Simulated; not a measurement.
## Ti6Ge5 under strain: ⁷³Ge nuclear quadrupole resonance

Cell: a diffraction structure from the COD, relaxed with PBE at fixed cell and then changed (z stretched by 1 %, ions relaxed).

```
Ti Ge
1.0
    -3.97700    8.45750    2.64267
     3.97700   -8.45750    2.64267
     3.97700    8.45750   -2.64267
Ti Ge
12 10
Direct
  0.14159 0.11239 0.25398
  0.85841 0.88761 0.74602
  0.64159 0.38761 0.02920
  0.35841 0.61239 0.97080
  0.43704 0.24243 0.67946
  0.56296 0.75757 0.32054
  0.93704 0.25757 0.19461
  0.06296 0.74243 0.80539
  0.05835 0.75000 0.30835
  0.44165 0.75000 0.69165
  0.94165 0.25000 0.69165
  0.55835 0.25000 0.30835
  0.28882 0.29903 0.58785
  0.71118 0.70097 0.41215
  0.78882 0.20097 0.98978
  0.21118 0.79903 0.01022
  0.06818 0.40268 0.47086
  0.93182 0.59732 0.52914
  0.56818 0.09732 0.66549
  0.43182 0.90268 0.33451
  0.75000 0.75000 0.00000
  0.25000 0.25000 0.00000
```

Atoms are numbered from 1 in the order listed; like atoms form one site, named after its first atom.

Level of theory: DFT, PBE, plane waves and PAW, scalar-relativistic, 420 eV cutoff, Γ-centred 8×8×8 k-points, Fermi–Dirac smearing 0.05 eV.

⁷³Ge: I = 9/2, Q = -196.0 mb (year-2017 value). Static lattice, zero field.

Problem. Predict the zero-field ⁷³Ge lines of each site.

Solution. For I = 9/2 and η = 0 the lines are |C_Q|/24 times 1, 2, 3 and 4; η shifts the lowest up most. At large η the states mix, and weaker lines appear at sums of the main ones; lines under 5 % of the strongest are left out.

| site | atoms | V_zz (10²¹ V/m²) | C_Q (MHz) | η | line frequencies (MHz) |
| --- | --- | --- | --- | --- | --- |
| Ge13 | 13, 14, 15, 16 | -11.17 | 52.9 | 0.62 | 4.29, 5.75, 6.10, 8.54 |
| Ge17 | 17, 18, 19, 20 | -11.27 | 53.4 | 0.18 | 2.77, 4.31, 6.64, 8.88 |
| Ge21 | 21, 22 | -9.94 | 47.1 | 0.94 | 4.66, 4.97, 6.85, 7.27, 9.64 |

At Ge17 V_zz points along its shortest bond, to Ti (within 11°).

The run finds no gap above 0.1 eV (a metal, or nearly one), so the gradients can move by 10 % or more with the k-mesh.

The run behind this (22 atoms in its input) took 3.6 min of wall time on 4 threads of Arm Neoverse V2, with a peak memory of 4.9 GiB. Launch command: `dft run input.yaml --threads 4 --pin off --max-ram 8192MiB --backend cpu --events-out ev --progress --plain --runs-dir out`. The host was shared with other jobs. The program was a development build.
